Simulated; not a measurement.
The calculation used DFT PBE, scalar-relativistic, plane waves, PAW. All cells share a 420 eV cutoff and Γ-centred k meshes spaced about 0.3 Å⁻¹ or finer (0.25 for metals, 2π included). Collinear spin where magnetic atoms keep a moment.

These are static total energies at zero pressure.

Two relaxed structures of NiGe2O5:

A. (ferromagnetic moments up to 1.2 μB)

```
CELL_PARAMETERS angstrom
6.59500 0.00000 0.00000
0.00000 6.59500 0.00000
0.00000 0.00000 3.23626
ATOMIC_POSITIONS crystal
Ni 0.50000 0.50000 0.00000
Ge 0.00000 0.50000 0.50000
Ge 0.50000 0.00000 0.50000
O 0.18014 0.50000 0.00000
O 0.81986 0.50000 0.00000
O 0.50000 0.18014 0.00000
O 0.50000 0.81986 0.00000
O 0.50000 0.50000 0.50000
```

B. (ferromagnetic moments up to 0.9 μB)

```
CELL_PARAMETERS angstrom
3.82310 0.00000 0.00000
0.00000 3.82310 0.00000
0.00000 0.00000 7.10625
ATOMIC_POSITIONS crystal
Ni 0.50000 0.50000 0.50000
Ge 0.00000 0.00000 0.00000
Ge 0.00000 0.00000 0.50000
O 0.00000 0.00000 0.76048
O 0.00000 0.00000 0.23952
O 0.50000 0.00000 0.50000
O 0.00000 0.50000 0.50000
O 0.50000 0.50000 0.00000
```

Question: Which is lower in energy, and by how much?

Answer: A is lower, by 29 meV/atom. A has space group P4/mmm (No. 123), 17.6 Å³/atom and no gap on its mesh; B has space group P4/mmm (No. 123), 13.0 Å³/atom and no gap. Counting O atoms around Ge and Ni (those within 1.25 times the shortest such distance or 1.15 times the sum of covalent radii; a plus sign parts nearer from farther groups; a slash parts the counts of unlike sites), A has Ni 2+4, Ge 4 and B has Ni 4, Ge 2/6. The lower one is the more open, so pressure narrows the difference. In A, around Ni lie 2 O at 1.62 Å and 4 O at 2.11 Å; Ge is surrounded by 4 O at 2.01 Å; O on a site of symmetry m2m has 2 Ge at 2.01 Å and 1 Ni at 2.11 Å; 1 more site not described. In B, Ni is surrounded by 4 O at 1.91 Å; Ge on its first site has 2 O at 1.70 Å and 4 O at 2.70 Å; around O on a site of symmetry 4mm lie 1 Ge at 1.70 Å and 1 Ge at 1.85 Å; 3 more sites not described. Both come from trial cells of a structure search, whose lowest cell (R-3m, 12.6 Å³/atom) lies 224 meV/atom below the lower of the two.

The k mesh leaves some 4 meV/atom of noise in the energy of each metallic cell. No Hubbard U is applied to the open shell of Ni. The magnetic state reached may not be the lowest. In such compounds a missing gap is often an artefact of a semilocal functional without U, since the open shell pins the Fermi level. Cells relaxed within their symmetry can be saddle points. Some structure types and database cells were kept out of the candidates from the start, so a known form may be missing.

Timing: 3 of the runs behind this (PBE cell relaxation; inputs of 8 atoms) took 6.1 to 13 min of wall time each, on one thread of Arm Neoverse V2. Launch command: `dft run input.yaml --threads 1 --pin off --max-ram 2560MiB --backend cpu --events-out ev --progress --plain --runs-dir out`. The hosts were shared, so the times are rough. The program was a development build.
